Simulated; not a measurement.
**LuAl2Si2: relaxing cell and atoms**

The start is LuAl2Si2, a borrowed structure type, volume estimated. Where does it settle when we relax cell and atoms, and what is it like there?

Program: an electronic-structure code. Level of theory: DFT, PBE, no spin polarisation, plane waves, PAW. These are calculated values, not measurements.

**1. The cell**

The structure is trigonal, space group P-3m1 (No. 164). The conventional cell has a = 4.031 Å, b = 4.031 Å, c = 6.409 Å, α = 90.00°, β = 90.00°, γ = 120.00°. Around Al (site symmetry 3m) lie 4 Si at 2.43 to 2.50 Å. Lu (site symmetry -3m) has 6 Si at 2.83 Å as nearest neighbours. Si (site symmetry 3m) is surrounded by 4 Al at 2.43 to 2.50 Å and 3 Lu at 2.83 Å.

Structure file:

```xyz
5
Lattice="4.0307 0.0000 0.0000 -2.0154 3.4907 0.0000 0.0000 0.0000 6.4095" Properties=species:S:1:pos:R:3 pbc="T T T"
Al   -0.0002    2.3273    4.1117
Al    2.0156    1.1635    2.2978
Lu    0.0000    0.0000    0.0000
Si   -0.0002    2.3273    1.6111
Si    2.0156    1.1635    4.7983
```

It starts from an earlier solution of the starting cell (checkpoint.read).

**2. The walk to rest**

File input.yaml:

```yaml
crystal:
  lattice:
    - [4.030744, 0.0, 0.0]
    - [-2.015372, 3.490731, 0.0]
    - [0.0, 0.0, 6.409465]
  atoms:
    - { symbol: Al, position: [0.3333, 0.6667, 0.6415] }
    - { symbol: Al, position: [0.6667, 0.3333, 0.3585] }
    - { symbol: Lu, position: [0.0, 0.0, 0.0] }
    - { symbol: Si, position: [0.3333, 0.6667, 0.25137] }
    - { symbol: Si, position: [0.6667, 0.3333, 0.74863] }
  symmetry: { tolerance: 0.0003 }
kpoints:
  mp_grid: { grid: [8, 8, 5], shift: [0, 0, 0] }
magnetization:
  spin_polarized: false
scf:
  occupations: { method: fermi_dirac }
  lower_state_search: "off"
hamiltonian:
  pseudopotentials: { kind: paw }
  xc: pbe
basis:
  ecutwfc: 420
  fft_grid_basis: typed
relax:
  max_steps: 80
  cell: { p_target: 0.0 }
output:
  forces: true
  stress: true
  eigenvalues: true
  bader: true
  populations: true
  elf: true
  write_potential: true
  volumetric_format: npy
  dos:
    e_range: [-12, 8]
    de: 0.05
    projected: { site_lists: { Al: [Al], Lu: [Lu], Si: [Si] } }
checkpoint:
  read: saved_state
```

Command:

```sh
> dft run input.yaml --threads 2 --pin off --max-ram 2560MiB --backend cpu --events-out ev --progress --plain --runs-dir out
```

Log:

```text
Warning: the atoms were moved onto the symmetric positions of the space group found under crystal.symmetry.tolerance 3.0e-4 (fractional; no operation is sought that the atoms, as they stand in a round, miss by more than twice it, and no atom is moved by as much as it), and the run uses the moved positions. Before a round's move an operation carried an atom to 4.03e-4 Å from where it should land, the largest such distance. Atom 0 (counting from 0) moved farthest, by 2.33e-4 Å; the longest move in fractions of the cell, of whichever atom, is 0.15 of the tolerance, in 1 round. To run the atoms as typed, lower crystal.symmetry.tolerance until the operations that they miss are no longer found, or set crystal.symmetry.detect: false (a key that needs symmetry detection or time reversal refuses this as the deck is read). The positions used, in the order of the run's atom list: position: [0.3333333333333333, 0.6666666666666666, 0.6415]; position: [0.6666666666666666, 0.3333333333333333, 0.3585]; position: [0.0, 0.0, 0.0]; position: [0.3333333333333333, 0.6666666666666666, 0.25137]; position: [0.6666666666666666, 0.3333333333333333, 0.74863]; The lattice was moved too: crystal.lattice misses the space group found at crystal.symmetry.tolerance 3.0e-4 in a digit that the deck types, which is why this is a warning: making the lattice exact moves one of its numbers by a whole unit of that number's last typed decimal, or more. The operation that it misses by the most changes a squared length by the fraction 2.13e-6. The run uses the lattice that is a stretch of the typed one, with no rotation, onto the one that keeps every operation to a double's rounding (on a very oblique basis the stretch itself rounds by more); the deck's lattice vector that moved farthest moved by 2.48e-6 Å. To run the lattice as typed, set crystal.symmetry.tolerance under 2.13e-6, the least fraction by which an operation that the lattice misses changes a squared length (the same key also sets how far an atom may lie from its image, so lowering it can lose operations that the atoms keep only within it), or set crystal.symmetry.detect: false, as for the atoms. crystal.lattice made exact, in Å and degrees: [[4.030746482519336, 0.0, 0.0], [-2.015373241259668, 3.490728850076514, 0.0], [0.0, 0.0, 6.409465]]. Pasted over the deck's crystal.lattice, beside positions in fractional coordinates, it runs the same cell (given as lengths and angles, that cell in the form's own orientation, a rigid turn of the misfit's size from the one run here, for which a checkpoint.post_process_only pass over this run's state can be refused: where this run relaxes nothing, give such a pass this deck's own crystal.lattice, as typed; behind a relaxation, as crystal.lattice, the state's own cell, identity.cell in its checkpoint.json), and a matrix so pasted ends this notice, except on a very skew basis of the lattice, where the rounding of the pasted numbers themselves can read as a misfit: the cell is then moved again, and that move is told again. The lattice as run is in this notice's lattice.as_run_ang field (Run.prep()["deck_notices"] in Python, the deck_notice line of an events file, deck_notices of dft run --dry-run=json, or deck_notices in record.json in the deck's checkpoint.write directory).
Warning: checkpoint.read: basis.xc_grid differs: saved 1, current 2 (points along each axis for each point of the dense box; where the key is left out runs that use forces, runs that use the stress, dielectric runs by a finite field, finite-displacement phonons, runs of phonons.displacement_patterns under a GGA or a meta-GGA, phonons by method: dfpt, dielectric runs by the response, runs on support functions, runs on PAW files under a meta-GGA or a hybrid on one, runs at kind: all_electron or under a hybrid on a GGA, runs under a text's formulas of a gradient, and runs on PAW files that evaluate rPW86 or Becke's exchange or LYP's correlation can take a finer level, which can go by the root key accuracy; a number is taken as typed: the saved number, typed, holds this deck to the state's level, where the deck is accepted there); the SCF iterates at this deck's level from the saved density; a trajectory continued from that state goes on on another energy surface; basis.xc_grid: 1, typed and accepted, keeps it on the saved one
Warning: RAYON_NUM_THREADS=2 ignored (pool sized by the plan → 2); use --threads N
Lu: projections on atomic orbitals take those of the free atom [Kr 4d10] 4f14 5s2 5p6 5d1 6s2, of charge +0.00 (hamiltonian.pseudopotentials.projection_atoms); the dataset's partial waves leave at most 5.1e-5 of an orbital's norm unspanned inside its sphere
Engine: dft, x86_64-unknown-linux-gnu
Pseudopotentials: kind: paw
Pseudopotential: Al, paw, valence charge 3, recommended cutoff 420 eV (normal), Al.paw
Pseudopotential: Lu, paw, valence charge 25, recommended cutoff 420 eV (normal), Lu.paw
Pseudopotential: Si, paw, valence charge 4, recommended cutoff 420 eV (normal), Si.paw
Functional definition: PBE
  parameter kappa = 0.804
  parameter beta = 0.06672455060314922
  exchange = pbe_x(kappa = kappa, mu = beta*pi^2/3)
  correlation = pbe_c(beta = beta)
Crystal: 5 atoms, lattice volume = 90.183 Å³
Basis set: ecut = 420 eV, 1785 PW (Γ), exchange–correlation on 54×54×90 points (8 copies of the dense FFT grid, shifted against one another)
Bands: 25, of which v1, the nominal top of the filled ones, is band 20 counted from 1 (19 counted from 0)
Symmetry: 12 space group operations
Space group: P-3m1 (ITA 164), of the structure as read, at distance tolerance 1.3e-3 Å
k-points: 40 of 320
Non-local potential: Al, projectors of the file, l = 0: 2, l = 1: 2, l = 2: 1
Non-local potential: Lu, projectors of the file, l = 0: 3, l = 1: 2, l = 2: 2, l = 3: 3
Non-local potential: Si, projectors of the file, l = 0: 2, l = 1: 2, l = 2: 2
PAW form: soft (Blöchl's): semilocal exchange-correlation on the pseudo side does not see the compensation charge
PAW one-centre angular grid: Al, 110 points (default); XC on 64 Gauss nodes
PAW one-centre angular grid: Lu, 590 points (default); XC on 64 Gauss nodes
PAW one-centre angular grid: Si, 110 points (default); XC on 64 Gauss nodes
Initial density: read from a saved state, or passed on in memory by an earlier SCF of this step, an earlier step, the calling program or the single point that the run made first
Initial wavefunctions: pseudopotential atomic-orbital guess
Functional: x = pbe(κ = 0.804, μ = 0.2195149727645171), c = pbe(β = 0.06672455060314922)
iter 1 solved again at ethr=3.82e-6 eV; its pass at ethr=3.10e-3 eV (dr2=1.49e-3 eV) is discarded
SCF iter   1: F=—  HF=-17080.479639 eV  |F-HF|=—  |Δ(HF+E_count)|=         —  Δρ=8.33e-4  dr2=1.26e-3  ethr=3.82e-6  ⟨swp⟩=2.9  Hψ=7402  notcnv=0
preconditioner: auto → Kerker (q_TF=auto, 2.373 Å⁻¹)  [metal: Δε(μ)=0.056 eV  Ē_g=7.139 eV  σ=0.100 eV  W_gap=0.14  n_scr=22 (ndim 8)  ℏωp=21.8 eV  f_vac=0.000  D(μ)=1.70/eV (n_scr^D=8)]
SCF iter   2: F=—  HF=-17080.479528 eV  |F-HF|=—  |Δ(HF+E_count)|=   1.11e-4  Δρ=5.38e-4  dr2=5.54e-4  ethr=3.24e-6  ⟨swp⟩=1.0  Hψ=1000  notcnv=0
SCF iter   3: F=—  HF=-17080.479460 eV  |F-HF|=—  |Δ(HF+E_count)|=   6.79e-5  Δρ=1.97e-4  dr2=3.05e-5  ethr=1.42e-6  ⟨swp⟩=2.0  Hψ=1609  notcnv=0
SCF iter   4: F=—  HF=-17080.479426 eV  |F-HF|=—  |Δ(HF+E_count)|=   3.42e-5  Δρ=8.12e-5  dr2=7.08e-6  ethr=7.81e-8  ⟨swp⟩=2.1  Hψ=1800  notcnv=0
SCF iter   5: F=—  HF=-17080.479452 eV  |F-HF|=—  |Δ(HF+E_count)|=   2.58e-5  Δρ=2.31e-5  dr2=1.26e-6  ethr=1.82e-8  ⟨swp⟩=2.0  Hψ=1624  notcnv=0
SCF iter   6: F=—  HF=-17080.479452 eV  |F-HF|=—  |Δ(HF+E_count)|=   2.46e-7  Δρ=8.68e-6  dr2=1.20e-7  ethr=3.24e-9  ⟨swp⟩=2.3  Hψ=1621  notcnv=0
SCF iter   7: F=-17080.479452 eV  HF=-17080.479452 eV  |F-HF|=4.90e-9  |Δ(HF+E_count)|=   2.93e-8  Δρ=2.67e-6  dr2=1.24e-8  ethr=2.56e-10  ⟨swp⟩=9.8  Hψ=7541  notcnv=0
SCF 1 converged in 7 iterations: F = -17080.479452 eV  dr2 = 1.24e-8
relax step   1: F+E_penalty+E_count = -17080.47945162 eV  Δ(F+E_penalty+E_count) = +0.000e0 eV  max|allowed force component| = 1.739e-1 eV/Å  Δτ_max = 0.0000 Å  P = +7.429 GPa  Ω = 90.183 Å³  (7 SCF iters, dr2 threshold 1.00e-7 eV, accepted)
Crystal: 5 atoms, lattice volume = 98.709 Å³
Basis set: ecut = 420 eV, 1899 PW (Γ), exchange–correlation on 54×54×90 points (8 copies of the dense FFT grid, shifted against one another)
Initial density: handed on by an earlier stage of this run
Initial wavefunctions: those handed on with the density
iter 1 solved again at ethr=3.16e-4 eV; its pass at ethr=3.10e-3 eV (dr2=1.23e-1 eV) is discarded
SCF iter   1: F=—  HF=-17080.649560 eV  |F-HF|=—  |Δ(HF+E_count)|=         —  Δρ=5.08e-3  dr2=1.23e-1  ethr=3.16e-4  ⟨swp⟩=1.9  Hψ=8330  notcnv=0
preconditioner: auto → Kerker (q_TF=auto, 2.337 Å⁻¹)  [metal: Δε(μ)=0.005 eV  Ē_g=7.033 eV  σ=0.100 eV  W_gap=0.01  n_scr=22 (ndim 8)  ℏωp=20.8 eV  f_vac=0.000  D(μ)=1.83/eV (n_scr^D=8)]
SCF iter   2: F=—  HF=-17080.633273 eV  |F-HF|=—  |Δ(HF+E_count)|=   1.63e-2  Δρ=3.19e-3  dr2=5.86e-2  ethr=3.16e-4  ⟨swp⟩=1.6  Hψ=1272  notcnv=0
SCF iter   3: F=—  HF=-17080.631833 eV  |F-HF|=—  |Δ(HF+E_count)|=   1.44e-3  Δρ=2.09e-3  dr2=3.84e-3  ethr=1.50e-4  ⟨swp⟩=4.5  Hψ=2409  notcnv=0  defer=1
SCF iter   4: F=—  HF=-17080.623228 eV  |F-HF|=—  |Δ(HF+E_count)|=   8.60e-3  Δρ=9.08e-4  dr2=8.86e-4  ethr=9.84e-6  ⟨swp⟩=3.0  Hψ=2645  notcnv=0
SCF iter   5: F=—  HF=-17080.623246 eV  |F-HF|=—  |Δ(HF+E_count)|=   1.79e-5  Δρ=4.73e-4  dr2=5.75e-4  ethr=2.27e-6  ⟨swp⟩=3.4  Hψ=2579  notcnv=0
SCF iter   6: F=—  HF=-17080.623200 eV  |F-HF|=—  |Δ(HF+E_count)|=   4.67e-5  Δρ=2.79e-4  dr2=1.31e-4  ethr=1.47e-6  ⟨swp⟩=2.2  Hψ=1645  notcnv=0
SCF iter   7: F=—  HF=-17080.623222 eV  |F-HF|=—  |Δ(HF+E_count)|=   2.23e-5  Δρ=3.89e-5  dr2=4.52e-6  ethr=3.37e-7  ⟨swp⟩=2.1  Hψ=1699  notcnv=0
SCF iter   8: F=—  HF=-17080.623223 eV  |F-HF|=—  |Δ(HF+E_count)|=   7.52e-7  Δρ=1.49e-5  dr2=2.10e-7  ethr=1.28e-9  ⟨swp⟩=14.7  Hψ=12954  notcnv=0
SCF iter   9: F=-17080.623222 eV  HF=-17080.623222 eV  |F-HF|=2.03e-7  |Δ(HF+E_count)|=   1.74e-7  Δρ=1.39e-5  dr2=1.75e-7  ethr=5.39e-10  ⟨swp⟩=14.7  Hψ=11762  notcnv=0
SCF 2 converged in 9 iterations: F = -17080.623222 eV  dr2 = 1.75e-7
relax step   2: F+E_penalty+E_count = -17080.62322229 eV  Δ(F+E_penalty+E_count) = -1.438e-1 eV  max|allowed force component| = 3.737e-1 eV/Å  Δτ_max = 0.0538 Å  P = -0.594 GPa  Ω = 98.709 Å³  energy of the carried Pulay correction = -2.240e-3 eV  (9 SCF iters, dr2 threshold 5.00e-7 eV, accepted)
Crystal: 5 atoms, lattice volume = 97.411 Å³
Basis set: ecut = 420 eV, 1911 PW (Γ), exchange–correlation on 54×54×90 points (8 copies of the dense FFT grid, shifted against one another)
iter 1 solved again at ethr=9.90e-5 eV; its pass at ethr=3.10e-3 eV (dr2=3.86e-2 eV) is discarded
SCF iter   1: F=—  HF=-17080.669039 eV  |F-HF|=—  |Δ(HF+E_count)|=         —  Δρ=3.11e-3  dr2=3.88e-2  ethr=9.90e-5  ⟨swp⟩=2.0  Hψ=8446  notcnv=0
preconditioner: auto → Kerker (q_TF=auto, 2.342 Å⁻¹)  [metal: Δε(μ)=0.130 eV  Ē_g=7.007 eV  σ=0.100 eV  W_gap=0.30  n_scr=22 (ndim 8)  ℏωp=20.9 eV  f_vac=0.000  D(μ)=1.78/eV (n_scr^D=8)]
SCF iter   2: F=—  HF=-17080.664131 eV  |F-HF|=—  |Δ(HF+E_count)|=   4.91e-3  Δρ=2.02e-3  dr2=1.84e-2  ethr=9.90e-5  ⟨swp⟩=1.1  Hψ=1009  notcnv=0
SCF iter   3: F=—  HF=-17080.662633 eV  |F-HF|=—  |Δ(HF+E_count)|=   1.50e-3  Δρ=7.90e-4  dr2=1.94e-3  ethr=4.73e-5  ⟨swp⟩=2.4  Hψ=1628  notcnv=0
SCF iter   4: F=—  HF=-17080.662042 eV  |F-HF|=—  |Δ(HF+E_count)|=   5.92e-4  Δρ=4.01e-4  dr2=3.45e-4  ethr=4.97e-6  ⟨swp⟩=3.2  Hψ=2344  notcnv=0
SCF iter   5: F=—  HF=-17080.661920 eV  |F-HF|=—  |Δ(HF+E_count)|=   1.22e-4  Δρ=1.96e-4  dr2=1.06e-4  ethr=8.84e-7  ⟨swp⟩=3.3  Hψ=2679  notcnv=0
SCF iter   6: F=—  HF=-17080.661900 eV  |F-HF|=—  |Δ(HF+E_count)|=   1.92e-5  Δρ=7.14e-5  dr2=1.75e-5  ethr=2.72e-7  ⟨swp⟩=2.6  Hψ=1770  notcnv=0
SCF iter   7: F=—  HF=-17080.661898 eV  |F-HF|=—  |Δ(HF+E_count)|=   2.62e-6  Δρ=2.07e-5  dr2=1.06e-6  ethr=4.50e-8  ⟨swp⟩=2.5  Hψ=1863  notcnv=0
SCF iter   8: F=-17080.661897 eV  HF=-17080.661897 eV  |F-HF|=1.06e-7  |Δ(HF+E_count)|=   2.22e-7  Δρ=1.31e-5  dr2=2.02e-7  ethr=1.28e-9  ⟨swp⟩=18.2  Hψ=13836  notcnv=0
SCF 3 converged in 8 iterations: F = -17080.661897 eV  dr2 = 2.02e-7
  Residual-converged pass: ⟨swp⟩=1.2  Hψ=1170  notcnv=0  max |occ|·‖R‖ = 7.0e-9 eV (tolerance 1.0e-8 eV)  dr2=2.02e-7  dr2_onsite=6.87e-8  max |Δocc| = 2.3e-11
relax step   3: F+E_penalty+E_count = -17080.66189739 eV  Δ(F+E_penalty+E_count) = -3.868e-2 eV  max|allowed force component| = 6.610e-2 eV/Å  Δτ_max = 0.0503 Å  P = -0.095 GPa  Ω = 97.411 Å³  energy of the carried Pulay correction = -1.912e-3 eV  (8 SCF iters, dr2 threshold 5.00e-7 eV, accepted)
Crystal: 5 atoms, lattice volume = 97.334 Å³
iter 1 solved again at ethr=9.46e-7 eV; its pass at ethr=3.10e-3 eV (dr2=3.69e-4 eV) is discarded
SCF iter   1: F=—  HF=-17080.662681 eV  |F-HF|=—  |Δ(HF+E_count)|=         —  Δρ=2.97e-4  dr2=3.81e-4  ethr=9.46e-7  ⟨swp⟩=2.9  Hψ=6267  notcnv=0
```

[end of part 1 of 2]

Timing: the run behind this (5 atoms in its input) needed 34 s of wall time on 2 threads of Intel Xeon Gold 6455B (Sapphire Rapids), with a peak memory of 0.49 GiB. The host was shared, so the time is rough. The program was a development build.
